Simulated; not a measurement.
The cell is SnCl₂ in the 3R-MoS2-type structure; cell and atoms were relaxed with r2SCAN+rVV10. It is trigonal, R3m (No. 160); a = 4.008 Å, c = 18.732 Å in the conventional setting, 28.95 Å³ an atom. Sn has 6 Cl at 2.87 Å; Cl has 3 Sn at 2.87 Å.

```cif
data_structure
_symmetry_space_group_name_H-M 'R3m:H'
_symmetry_Int_Tables_number 160
_cell_length_a 4.0079
_cell_length_b 4.0079
_cell_length_c 18.7315
_cell_angle_alpha 90.000
_cell_angle_beta 90.000
_cell_angle_gamma 120.000
_cell_volume 260.57
loop_
_atom_site_label
_atom_site_type_symbol
_atom_site_symmetry_multiplicity
_atom_site_Wyckoff_symbol
_atom_site_fract_x
_atom_site_fract_y
_atom_site_fract_z
_atom_site_occupancy
Sn1 Sn 3 a 0.00000 0.00000 0.00008 1
Cl1 Cl 3 a 0.33333 0.66667 0.09078 1
Cl2 Cl 3 a 0.00000 0.00000 0.24247 1
```

The questions ask for values computed with a PAW code on this geometry. Values at 0 K without nuclear motion; no magnetic order is allowed, and the phase may be a hypothetical one.

Q: Is there a gap with r2SCAN, and of what kind?

A: r2SCAN gives an indirect gap of 2.69 eV, from Γ–S₀ (0.60 of the way from Γ) to L; the least direct gap is 2.97 eV at H₀–L (0.10 of the way from H₀).

Q: Estimate the gap with PBE on 8×8×8.

A: The PBE gap is indirect, 2.48 eV (Γ–S₀ (0.60 of the way from Γ) to L), below the direct gap of 2.78 eV at H₀–L (0.10 of the way from H₀). The gap differs by -0.21 eV from r2SCAN's.

Q: Estimate the gap with Hartree-Fock on 6×6×6.

A: Hartree-Fock gives an indirect gap of 8.67 eV, from Γ–S₀ (0.60 of the way from Γ) to L; the least direct gap is 9.01 eV at H₀–L (0.10 of the way from H₀). The gap differs by +5.98 eV from r2SCAN's.

Q: Roughly how does the cost of the HSE06 run (6×6×6) compare with r2SCAN's (8×8×8)?

A: About 28 times as much (13 core-minutes against 28 core-seconds, on a shared machine).

Q: What are ε∞ and the Born charges with r2SCAN?

A: ε∞: 4.67 along x and y, 3.65 along z. Born charges, averaged over directions: Sn +3.14, Cl -1.58 to -1.56 e.

Q: Going by these computed values, what does each step up buy?

A: Taking G0W0@PBE (259 empty bands, 120 eV, 4×4×4), 3.62 eV, as the yardstick (a computed one, not at the basis limit), DDH-PBE0 comes nearest, +0.15 eV off, at about 22 times r2SCAN's cost; G0W0 itself took about 12 times r2SCAN's cost. The others: PBE0 +0.31, HSE06 -0.39, r2SCAN -0.93, PBE -1.14, LDA -1.27, Hartree-Fock +5.05 eV. The yardstick's own error is a tenth of an eV or more. r2SCAN covers 28 % of the step from PBE to HSE06, while HSE06 needs about 28 times r2SCAN's cost (on a coarser mesh). Among these functionals the gap stays indirect.

Where an edge lies off the special points, it is a point of the mesh or the k point where a search put PBE's edge or least direct gap, reused for the other functionals, whose own edges may lie a little apart; PBE's own value is read along its path and can be a few hundredths of an eV high.

The meshes of the hybrids are coarse, so their gaps aren't converged to the digits shown.
